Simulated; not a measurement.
The calculation used an electronic-structure code, DFT PBE, scalar-relativistic, plane waves, PAW. All cells share a 420 eV cutoff and Γ-centred k meshes spaced at most about 0.3 Å⁻¹ (about 0.25 or finer for metals, 2π included). No spin polarisation.

All energies are static (0 K, no zero-point motion).

Question: Order these relaxed structures of SnW₂ by energy, lowest first, with the energy over the lowest of them.
A.

Space group I4/mmm (No. 139). a = 3.331 Å, b = 3.331 Å, c = 9.513 Å, α = 90.00°, β = 90.00°, γ = 90.00°
```tsv
atom	site	symmetry	x	y	z
Sn	2a	4/mmm	0.0000	0.0000	0.0000
W	4e	4mm	0.5000	0.5000	0.1780
```

B.

Space group Fd-3m:1 (No. 227). a = 7.659 Å, b = 7.659 Å, c = 7.659 Å, α = 90.00°, β = 90.00°, γ = 90.00°
| atom | site | symmetry | x | y | z |
| --- | --- | --- | --- | --- | --- |
| Sn | 8b | -43m | 0.2500 | 0.7500 | 0.2500 |
| W | 16c | .-3m | 0.3750 | 0.1250 | 0.3750 |

C.

Space group P4/mmm (No. 123). a = 2.832 Å, b = 2.832 Å, c = 7.154 Å, α = 90.00°, β = 90.00°, γ = 90.00°
```
atom  site  symmetry       x       y       z
  Sn    1a     4/mmm  0.0000  0.0000  0.0000
   W    2h       4mm  0.5000  0.5000  0.3261
```

D.

Space group P4/nmm:1 (No. 129). a = 4.274 Å, b = 4.274 Å, c = 6.585 Å, α = 90.00°, β = 90.00°, γ = 90.00°
```json
{"atom": "Sn", "site": "2c", "symmetry": "4mm", "x": "0.5000", "y": "0.0000", "z": "0.3257"}
{"atom": "W", "site": "2a", "symmetry": "-4m2", "x": "0.0000", "y": "0.0000", "z": "0.0000"}
{"atom": "W", "site": "2c", "symmetry": "4mm", "x": "0.5000", "y": "0.0000", "z": "0.7628"}
```

Answer: D (0 meV/atom), A (15 meV/atom), B (181 meV/atom), C (680 meV/atom). Forms: D Cu2Sb type, P4/nmm; A MoSi2 (C11b) type, I4/mmm; B cubic Laves (C15) type, Fd-3m; C P4/mmm. Counting all near atoms (those within 1.25 times the shortest distance at each site; a plus sign parts nearer from farther groups; a slash parts the counts of unlike sites): D has Sn 9, W 9/4+8; A has Sn 14, W 14; B has Sn 16, W 6+6; C has Sn 12, W 1+8. All come from invented guesses. Even the lowest of the cells shown lies +0.46 eV/atom against the elements.

The k mesh leaves some 4 meV/atom of noise in the energy of each metallic cell. Spin–orbit coupling, which can matter for W, is left out. Cells relaxed within their symmetry can be saddle points. Some candidate types were left out of the draw beforehand, so a known form may be missing.
